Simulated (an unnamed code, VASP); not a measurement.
**Two plane-wave programs on Hg**

File INCAR:

```
SYSTEM = Hg
PREC = Accurate ; ENCUT = 600
EDIFF = 1E-7 ; ISMEAR = 0
SIGMA = 0.1 ; LREAL = .FALSE.
LASPH = .TRUE. ; NELM = 60
ALGO = Fast ; ISIF = 3
LWAVE = .FALSE. ; LCHARG = .FALSE.
GGA = PE ; IBRION = 2
NSW = 100 ; EDIFFG = -0.01
```

File KPOINTS:

```
regular mesh
0
G
  14 14 14
  0 0 0
```

Contents of POSCAR:

```
Hg
1.0
   -2.0584332789      2.0584332789      2.0584332789
    2.0584332789     -2.0584332789      2.0584332789
    2.0584332789      2.0584332789     -2.0584332789
Hg
1
Direct
    0.0000000000      0.0000000000      0.0000000000
```

Input for the unnamed code:

```yaml
crystal:
  lattice:
    - [-2.0584332789, 2.0584332789, 2.0584332789]
    - [2.0584332789, -2.0584332789, 2.0584332789]
    - [2.0584332789, 2.0584332789, -2.0584332789]
  atoms:
    - { symbol: Hg, position: [0.0, 0.0, 0.0] }
basis:
  ecutwfc: 420
kpoints:
  mp_grid: { grid: [14, 14, 14] }
hamiltonian:
  xc: pbe
scf:
  occupations: { method: gaussian, width: 0.1 }
output:
  forces: true
  stress: true
  eigenvalues: true
relax:
  adjacent_minimum: "off"
  f_tol: 0.01
  max_steps: 80
  cell: { stress_tol: 0.05 }
```

Alike in both runs: task relaxation of cell and atoms; functional PBE; k mesh 14 × 14 × 14; occupations gaussian, width 0.1 eV; no spin polarisation.

|  | VASP | unnamed code |
| --- | --- | --- |
| version | VASP 6.6.1 | unnamed code |
| potentials or method | VASP PAW PBE potentials, release 64 (Hg) | scalar-relativistic, plane waves, PAW |
| plane-wave cutoff (eV) | 600 | 420 |
| valence electrons in the cell | 12 | 20 |

```tsv
	VASP	unnamed code	unnamed code less VASP
gap on the k mesh at the Fermi level, each at its own relaxed structure (eV)	none	none	-
relaxed volume (Å³/atom)	29.53	29.10	-0.431
relaxed cell length with the largest relative difference (Å)	3.373	3.356	-0.0165
energy change over the relaxation (meV/atom)	-12	-16	-4.0
```

A gap of «none» marks a metal or a gap that the smearing closes. The two sets of potentials don't hold the same shells in valence.

Caveats: the volume moved by over 15 % (VASP). The runs have no spin-orbit coupling, so splittings on Hg are missing.
